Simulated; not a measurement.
## Lattice vibrations of SbAs at Γ

Computed with DFT PBE, scalar-relativistic, plane waves, PAW. Settings: 420 eV plane-wave cutoff, Γ-centred 16×16×16 mesh, Fermi-Dirac smearing of 0.15 eV. No spin polarisation. Phonons by linear response, acoustic sum rule imposed.

The cell, relaxed at this level:
```xyz
2
Lattice="0.0000 2.9256 2.9256 2.9256 0.0000 2.9256 2.9256 2.9256 0.0000" Properties=species:S:1:pos:R:3 pbc="T T T"
Sb    0.0000    0.0000    0.0000
As    2.9256    2.9256    2.9256
```

It comes from a database structure that was distorted and then relaxed. In a metal, frequencies depend on the k mesh and the smearing, soft modes most. Spin–orbit coupling is left out, which matters for heavy elements. It needn't be the stable form of this composition.

(1) Is this structure stable against zone-centre distortions?

(2) List the optical modes at Γ (i marks imaginary ones).

Answers

(1) No: 3 of the 3 optical modes are imaginary.

(2)
```tsv
frequency (cm⁻¹)	degeneracy
139i	3
```

The PBE phonon run behind this took 1.8 min (wall time) on one thread of Arm Neoverse V1, with a peak memory of 1.2 GiB. The command was `dft run input.yaml --threads 1 --pin off --max-ram 2560MiB --backend cpu --events-out ev --progress --plain --runs-dir out`. The host was shared with other jobs. The program was a development build.
